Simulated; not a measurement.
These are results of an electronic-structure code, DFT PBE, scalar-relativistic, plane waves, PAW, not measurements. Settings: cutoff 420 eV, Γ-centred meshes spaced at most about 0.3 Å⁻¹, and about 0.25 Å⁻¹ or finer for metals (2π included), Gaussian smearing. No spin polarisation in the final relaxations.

Each of these unrelaxed guesses is relaxed in cell and atoms within its symmetry. A guess keeps its type if space group and coordination stay and the shape of the cell changes little (axis ratios within about 15 %, angles within 6°); the volume may change.

1. ZnCd2Te3

Space group R-3m:H (No. 166). a = 6.344 Å, b = 6.344 Å, c = 13.897 Å, α = 90.00°, β = 90.00°, γ = 120.00°
```tsv
atom	site	symmetry	x	y	z
Zn	3a	-3m	0.0000	0.0000	0.0000
Cd	6c	3m	0.3333	0.6667	0.2944
Te	9d	.2/m	0.8333	0.1667	0.1667
```

2. Hf3Br2

Space group I4/mmm (No. 139). a = 8.162 Å, b = 8.162 Å, c = 5.912 Å, α = 90.00°, β = 90.00°, γ = 90.00°
```json
{"atom": "Hf", "site": "4c", "symmetry": "mmm.", "x": "0.0000", "y": "0.5000", "z": "0.0000"}
{"atom": "Hf", "site": "2b", "symmetry": "4/mmm", "x": "0.0000", "y": "0.0000", "z": "0.5000"}
{"atom": "Br", "site": "4e", "symmetry": "4mm", "x": "0.0000", "y": "0.0000", "z": "0.7692"}
```

3. Al2Ga3Sb5

Space group I-4m2 (No. 119). a = 4.064 Å, b = 4.064 Å, c = 28.739 Å, α = 90.00°, β = 90.00°, γ = 90.00°
| atom | site | symmetry | x | y | z |
| --- | --- | --- | --- | --- | --- |
| Al | 4e | 2mm. | 0.5000 | 0.5000 | 0.1000 |
| Ga | 2a | -4m2 | 0.0000 | 0.0000 | 0.0000 |
| Ga | 4e | 2mm. | 0.0000 | 0.0000 | 0.2000 |
| Sb | 4f | 2mm. | 0.0000 | 0.5000 | 0.0500 |
| Sb | 4f | 2mm. | 0.5000 | 0.0000 | 0.1500 |
| Sb | 2c | -4m2 | 0.0000 | 0.5000 | 0.2500 |

Q: Which keep their type?

A: Guess 3 keeps its type.

| guess | kept | start group | end group | V start (Å³/atom) | V end | b/a and c/a, end over start | nearest neighbours start | nearest neighbours end |
| --- | --- | --- | --- | --- | --- | --- | --- | --- |
| 1 | no | R-3m | R-3m | 26.9 | 28.9 | 1.00, 0.65 | Cd 16, Te 8, Zn 6 | Cd 4, Te 4, Zn 6 |
| 2 | no | I4/mmm | I4/mmm | 39.4 | 25.1 | 1.00, 2.18 | Br 1, Hf 2 | Br 6, Hf 2/6 |
| 3 | yes | I-4m2 | I-4m2 | 23.7 | 30.1 | 1.00, 1.00 | Al 4, Ga 4, Sb 4 | Al 4, Ga 4, Sb 4 |

Neighbours count within 15 % of an atom's shortest distance; end groups are read at 0.02 Å (0.05 Å in metals).

Spin–orbit coupling, which can matter for Hf, Sb and Te, is left out. Cells relaxed within their symmetry can be saddle points.

In counts of neighbours, a slash parts the counts of unlike sites.

Time and hardware: 3 of the runs behind this (PBE cell relaxation; inputs of 5 to 10 atoms) took 53 s to 7.9 min of wall time each, on 1 to 4 threads of Arm Neoverse V1 or Intel Xeon 6975P-C (Granite Rapids). Launch command of the longest: `dft run input.yaml --threads 4 --pin off --max-ram 8192MiB --backend cpu --events-out ev --progress --plain --runs-dir out`. The hosts were shared with other jobs. The program was a development build.
